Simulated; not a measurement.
This BeH₂ structure is the end of a relaxation. The cell was found from a structure generator's guess, not taken from experiment.

The calculation used DFT PBE, scalar-relativistic, plane waves, PAW. Cutoff 420 eV, Γ-centred mesh, Gaussian smearing, no spin polarisation.

```
CELL_PARAMETERS angstrom
2.31688 -5.38521 0.00000
2.31688 5.38521 0.00000
0.00000 0.00000 4.40698
ATOMIC_POSITIONS crystal
Be 0.67407 0.32593 0.50000
Be 0.32593 0.67407 0.50000
Be 0.50000 0.50000 0.00000
H 0.00000 0.50000 0.50000
H 0.50000 0.00000 0.50000
H 0.60066 0.39934 0.23292
H 0.60066 0.39934 0.76708
H 0.39934 0.60066 0.23292
H 0.39934 0.60066 0.76708
```

Formation energies are uncorrected and refer to the elements' standard structures at the same level (H₂ as a molecule).

Question: Find its symmetry and describe it.

Answer: Cmmm (No. 65). Conventional cell: a = 4.634 Å, b = 10.770 Å, c = 4.407 Å. Be on a site of symmetry m2m has 4 H at 1.42 Å; around Be on a site of symmetry mmm lie 4 H at 1.49 Å; H on a site of symmetry 2/m is surrounded by 2 Be at 1.42 Å; H on a site of symmetry m is surrounded by 2 Be at 1.42–1.49 Å.

Question: How far does it lie from the elements in energy?

Answer: +0.156 eV/atom. A positive value: parting into the elements would lower its energy.

Question: Is it a metal?

Answer: No, the gap on the 6×6×6 mesh is 2.51 eV.

Question: From what recipe could a structure generator have reached it?

Answer: One such recipe: 4-connected net, bridging atoms on its edges (Cmmm, No. 65). Other recipes can lead to the same cell.

The last run used a 6×6×6 mesh for its 9-atom cell and Gaussian smearing of 0.02 eV. Kohn–Sham gaps at this level usually fall short of measured ones. With hydrogen, zero-point motion can shift formation energies by some tens of meV/atom. A structure relaxed within its symmetry needn't be a true minimum. Another cell of BeH2 relaxed alike, in Cmcm, lies 166 meV/atom lower, so this cell isn't the stable form at this level.

Wall time of the runs, where recorded: PBE single point (9 atoms), 3 s; PBE cell relaxation (3 runs, 9 to 18 atoms), 15 to 41 s each. They ran on one thread of Arm Neoverse V1 or Arm Neoverse V2. Launch command: `dft run input.yaml --threads 1 --pin off --max-ram 2560MiB --backend cpu --events-out ev --progress --plain --runs-dir out`. Each time covers all that its run computed. The hosts were shared, and the program was a development build.
